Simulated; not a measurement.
# CoTe2 (Mattagamite): the cost of one run

Computed with an electronic-structure code (DFT PBE, scalar-relativistic, plane waves, PAW, unless a step's input says otherwise).

**1. The structure to begin with**

Symmetry: Pnnm, No. 58, orthorhombic system. The conventional cell has a = 5.340 Å, b = 6.317 Å, c = 3.926 Å, α = 90.00°, β = 90.00°, γ = 90.00°. Co (site symmetry 2/m) has 6 Te at 2.59 to 2.60 Å as nearest neighbours. Around Te (site symmetry m) lie 3 Co at 2.59 to 2.60 Å.

Structure file:

```
CELL_PARAMETERS angstrom
5.34016 0.00000 0.00000
0.00000 6.31657 0.00000
0.00000 0.00000 3.92612
ATOMIC_POSITIONS crystal
Co 0.00000 0.00000 0.00000
Co 0.50000 0.50000 0.50000
Te 0.22750 0.36173 0.00000
Te 0.27250 0.86173 0.50000
Te 0.77250 0.63827 0.00000
Te 0.72750 0.13827 0.50000
```

An earlier run at PBE left this cell at 22.072 Å³/atom and 0.00 GPa (6×6×8 mesh).

**2. Antiferromagnetic, in the cell as typed**

Contents of input.yaml:

```yaml
crystal:
  lattice:
    - [5.3401623112, 0.0, 0.0]
    - [0.0, 6.3165696629, 0.0]
    - [0.0, 0.0, 3.9261186863]
  atoms:
    - { symbol: Co, position: [0.0, 0.0, 0.0], spin: 5.0 }
    - { symbol: Co, position: [0.5, 0.5, 0.5], spin: -5.0 }
    - { symbol: Te, position: [0.2274983697, 0.3617291235, 0.0] }
    - { symbol: Te, position: [0.2725016303, 0.8617291235, 0.5] }
    - { symbol: Te, position: [0.7725016303, 0.6382708765, 0.0] }
    - { symbol: Te, position: [0.7274983697, 0.1382708765, 0.5] }
basis:
  ecutwfc: 420
  ecutrho_ratio: 4
kpoints:
  mp_grid: { grid: [6, 6, 8] }
hamiltonian:
  xc: pbe
scf:
  occupations: { method: gaussian, width: 0.05 }
  lower_state_search: "off"
output:
  forces: true
  stress: true
  eigenvalues: true
  populations: true
magnetization:
  spin_polarized: true
```

Command:

```console
$ dft run input.yaml --threads 4 --pin off --max-ram 10240MiB --backend cpu --events-out ev --progress --plain --runs-dir out
```

What time and memory should one allow on 4 threads of Intel Xeon 6975P-C (Granite Rapids), shared host?

About 49 s, with a peak of 1.4 GiB.
